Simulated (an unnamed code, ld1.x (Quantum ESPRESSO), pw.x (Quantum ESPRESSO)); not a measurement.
Equation-of-state test of one RRKJ potential (vanadium (V))

| Property | Result |
| --- | --- |
| Element | V (Z = 23) |
| Generator | ld1.x (Quantum ESPRESSO) 7.5 |
| Type | norm-conserving RRKJ (Kleinman–Bylander form) |
| Functional | PBEsol |
| Relativity | scalar-relativistic |
| Frozen core | [Ar] |
| Valence charge | 5 |
| Reference configuration | 3d3 4s2 4p0 |
| Partial waves | 4p (bound, empty): rc 2.75 bohr; 3d (bound): rc 2.10 bohr; 4s (bound): rc 2.50 bohr |
| Local potential | the s channel |
| Core correction | a·sin(br)/r model core inside 1.95 bohr |

Crystal test: bcc V in pw.x 7.5, no spin, 16³ k-points, Fermi–Dirac smearing 0.01 Ry, cutoffs 60/240 Ry. The reference is all-electron LAPW (unnamed code) with the same functional, mesh and smearing; V0 and B0 come from Birch–Murnaghan fits to the pressures at five volumes. Errors are pseudo minus all-electron; Δ is the rms difference of the E(V) curves that follow from these fits, minima aligned, over ±6 % about the mean V0. Mesh and smearing are coarse, so the numbers serve the comparison and aren't converged zero-temperature values; the lattice is a test structure that the element need not adopt.

All-electron: a0 = 2.962 Å (V0 = 12.99 Å³/atom), B0 = 194.1 GPa.

Problem. How far does the potential miss the all-electron equation of state?

Solution. mean pressure error (GPa): +17.89. The pressure does not cross zero within the volumes sampled, so no fit is given. The largest radius (2.75 bohr) exceeds half the bond length (2.42 bohr), so the spheres overlap, which is one possible source of error among others. This is a poor potential for the solid.

```tsv
V (Å³/atom)	P all-electron (GPa)	P pseudo (GPa)
12.276	12.20	33.15
12.599	6.29	25.57
12.922	1.03	18.79
13.245	-3.64	12.72
13.568	-7.79	7.30
```

Problem. At the middle volume, how do free energy and pressure move when the wave cutoff is lowered (ecutrho kept at four times it)?

Solution.

| cutoff (Ry) | shift of F (meV/atom) | shift of P (GPa) |
| --- | --- | --- |
| 27 | +3850.0 | -222.27 |
| 36 | +126.7 | -16.49 |
| 48 | +12.4 | -0.15 |

The run at the middle volume (145 k-points, 7 iterations) took about 9.3 s on one core of a shared host (Neoverse-V1, 32 threads, 247 GiB, load 12).
